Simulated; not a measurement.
**GeCl₂: stable or not**

The cell was found from a structure generator's guess, not taken from experiment.

Computed with DFT PBE+D3(BJ), scalar-relativistic, plane waves, PAW. Plane waves to 420 eV, a 6×4×4 mesh through Γ for the 6-atom cell and 0.02 eV Gaussian smearing; no spin polarisation.

```xyz
6
Lattice="4.3346 0.0000 0.0000 2.1189 5.7578 0.0000 1.3759 0.8597 6.4371" Properties=species:S:1:pos:R:3 pbc="T T T"
Ge    4.7903    3.1432    1.7142
Ge    3.0391    3.4743    4.7229
Cl    6.3294    4.8167    2.2459
Cl    5.8021    4.9834    5.8392
Cl    2.0273    1.6341    0.5979
Cl    1.5000    1.8008    4.1912
```

Energies over the elements count from the elements' standard structures at the same level (Cl₂ as a molecule), with no fitted energy shifts.

Question: These tests were run: energy against the elements; random kick, then relaxation without symmetry; phonons on a 2×1×1 q mesh; elastic tensor. What do they show?

Answer:

```json
{"test": "energy against the elements", "result": "−0.920 eV/atom"}
{"test": "random kick, then relaxation without symmetry", "result": "returns"}
{"test": "phonons on a 2×1×1 q mesh", "result": "no imaginary mode on the mesh, but the interpolation dips to 61i cm⁻¹ between its points"}
{"test": "elastic tensor", "result": "least eigenvalue 3 GPa"}
```

It fails none of these tests outright. Whether a mixture of other phases lies lower isn't tested here. Undecided within the accuracy: phonons on a 2×1×1 q mesh.

The kick test ran on a coarse mesh. The run for the phonons used a 6×4×4 k mesh. The run for the elastic tensor used a 6×4×4 k mesh.

Wall-clock times, where recorded: PBE+D3(BJ) single point (6 atoms), 3 s; PBE+D3(BJ) cell relaxation (6 atoms), 10 s; PBE+D3(BJ) phonon run, 4 min; PBE+D3(BJ) elastic-constant run (6 atoms), 6.3 min. They ran on 4 threads of Arm Neoverse V1. Launch command: `dft run input.yaml --threads 4 --pin off --max-ram 8192MiB --backend cpu --events-out ev --progress --plain --runs-dir out`. This isn't a like-for-like benchmark. The hosts were shared, and the program was a development build.
